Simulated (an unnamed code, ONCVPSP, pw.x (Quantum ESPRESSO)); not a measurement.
## Equation-of-state test of one ONCV potential (Ge (Z = 32))

germanium (Ge), optimised norm-conserving Vanderbilt (ONCV), made with ONCVPSP 4.0.1.1 (patched build) (PBE, scalar-relativistic). Core [Ar] 3d10, reference 4s2 4p2. Waves: 4s: rc 1.75 bohr, ncon 5, nbas 9, qcut 4 1/bohr, 2 projectors, debl 0.95 Ha; 4p: rc 1.85 bohr, ncon 4, nbas 8, qcut 5.1 1/bohr, 2 projectors, debl 3.6 Ha; d scattering state at 0.36 Ha: rc 1.75 bohr, ncon 4, nbas 7, qcut 6 1/bohr, 2 projectors, debl 3.1 Ha. Local part: polynomial inside 1.15 bohr (lpopt 5, dvloc0 0 Ha). Core correction: polynomial model core, fcfact 0.2.

Atomic tests: cutoffs needed: 9.1 Ha and 35 Ha (the cutoffs (Ha) at which the residual kinetic energy of the hardest occupied pseudo-wave falls to 1 and 0.1 mHa per electron) The cutoffs count occupied waves only; projector 2 of the d channel, the hardest unoccupied one, needs 78 Ha at the loose tolerance.; ghost test: no bound ghost flagged; GHOST(+) flagged for d at 8.0 eV, s at 34.5 eV; largest excitation error: -237 meV (all-electron minus pseudo) for 4s1 4p0, out of 4 test configurations.

Crystal test: fcc Ge in pw.x 7.5, no spin, 13³ k-points, Fermi–Dirac smearing 0.01 Ry, cutoffs 85/340 Ry. The reference is all-electron LAPW (unnamed code) with the same functional, mesh and smearing; V0 and B0 come from Birch–Murnaghan fits to the pressures at five volumes. Errors are pseudo minus all-electron; Δ is the rms difference of the E(V) curves that follow from these fits, minima aligned, over ±6 % about the mean V0. Mesh and smearing are coarse, so the numbers serve the comparison and aren't converged zero-temperature values; the lattice is a test structure that the element need not adopt.

| V (Å³/atom) | P all-electron (GPa) | P pseudo (GPa) |
| --- | --- | --- |
| 18.596 | 3.50 | 0.08 |
| 19.086 | 1.64 | -1.47 |
| 19.575 | 0.01 | -2.81 |
| 20.064 | -1.41 | -3.98 |
| 20.554 | -2.66 | -5.00 |

All-electron: a0 = 4.278 Å (V0 = 19.58 Å³/atom), B0 = 60.8 GPa.

Pseudopotential: mean pressure error (GPa): -2.85; a0 (Å): 4.207; a0 error (%): -1.66; B0 error (%): +3.0; Δ (meV/atom): 13.0. This is a poor potential for the solid. The generator flags a localised state at positive energy (d at 8 eV, s at 34 eV).

**Question.** At the middle volume, how do free energy and pressure move when the wave cutoff is lowered (ecutrho kept at four times it)?

**Answer.**

```
cutoff (Ry)  shift of F (meV/atom)  shift of P (GPa)
         38                  +27.9             +0.58
         51                  +16.8             +0.20
         68                   +6.8             +0.28
```

The run at the middle volume (84 k-points, 6 iterations) took about 40 s on one core of a shared host (Neoverse-N1, 64 threads, 124 GiB, load 52).
